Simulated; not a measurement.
Level of theory: DFT PBE, scalar-relativistic, plane waves, PAW. Cutoff 420 eV, Γ-centred meshes of about 0.25 Å⁻¹ or finer for metals and 0.3 Å⁻¹ for insulators (2π included), Gaussian smearing. No spin polarisation.

Relaxed structures of SnC2, with energies over the first row. Coordination counts C atoms around Sn (those within 1.25 times the shortest such distance or 1.15 times the sum of covalent radii; a plus sign parts nearer from farther groups; the shortest distance is added where it is long for a bond; a slash parts the counts of unlike sites).

| # | form | sites | V (Å³/atom) | coordination | ΔE (meV/atom) |
| --- | --- | --- | --- | --- | --- |
| 1 | P-3m1 | Sn 1b, 2d; C 6g | 20.3 | Sn 6+6 from 4.4 Å/48 from 5.9 Å | 0 |
| 2 | R-3m | Sn 3b; C 6c | 13.7 | Sn 6 | 872 |

A further structure, relaxed alike:

```cif
data_structure
_symmetry_space_group_name_H-M 'P 1'
_symmetry_Int_Tables_number 1
_cell_length_a 4.3266
_cell_length_b 5.4435
_cell_length_c 3.4402
_cell_angle_alpha 90.000
_cell_angle_beta 90.000
_cell_angle_gamma 90.000
_cell_volume 81.02
loop_
_atom_site_label
_atom_site_type_symbol
_atom_site_fract_x
_atom_site_fract_y
_atom_site_fract_z
_atom_site_occupancy
Sn1 Sn 0.00000 0.00000 0.00000 1
Sn2 Sn 0.50000 0.50000 0.50000 1
C1 C 0.11993 0.42448 0.00000 1
C2 C 0.88007 0.57552 0.00000 1
C3 C 0.61993 0.07552 0.50000 1
C4 C 0.38007 0.92448 0.50000 1
```

Task: Place it among the others.

Result: It is the highest, 900 meV/atom above row 1, with space group Pnnm (No. 58) and 13.5 Å³/atom; it is of the marcasite type. Counting C atoms around Sn, this cell has Sn 6 and row 1 has Sn 6+6 from 4.4 Å/48 from 5.9 Å. This cell holds C–C pairs (shortest 1.32 Å); row 1 holds C–C nets (shortest 1.43 Å). Sn has 6 C at 2.37–2.41 Å; C has 1 C at 1.32 Å and 3 Sn at 2.37–2.41 Å.

Even the lowest cell shown lies +0.13 eV/atom against the elements' standard structures at this level. For metals, differences of a few meV/atom aren't resolved. No dispersion correction is applied, so the spacing and binding between layers, chains or molecules are poorly described (P-3m1), and this can change margins and order among such cells. Row 1 has imaginary phonons (to 50i cm⁻¹ on its k mesh, which matters in a metal), so it may be a saddle point. A kick in its own cell came back all the same. Other cells relaxed within their symmetry can be saddle points. Some structure types and database cells were kept out of the candidates from the start, so a known form may be missing.

Wall times, where recorded: PBE cell relaxation (3 runs, 3 to 9 atoms), 35 to 93 s each on one thread; PBE phonon run, 16 min on 3 threads. They ran on Intel Xeon Platinum 8259CL (Skylake/Cascade Lake). Launch command of the longest: `dft run input.yaml --threads 3 --pin off --max-ram 7680MiB --backend cpu --events-out ev --progress --plain --runs-dir out`. Each time covers all that its run computed. The hosts were shared, and the program was a development build.
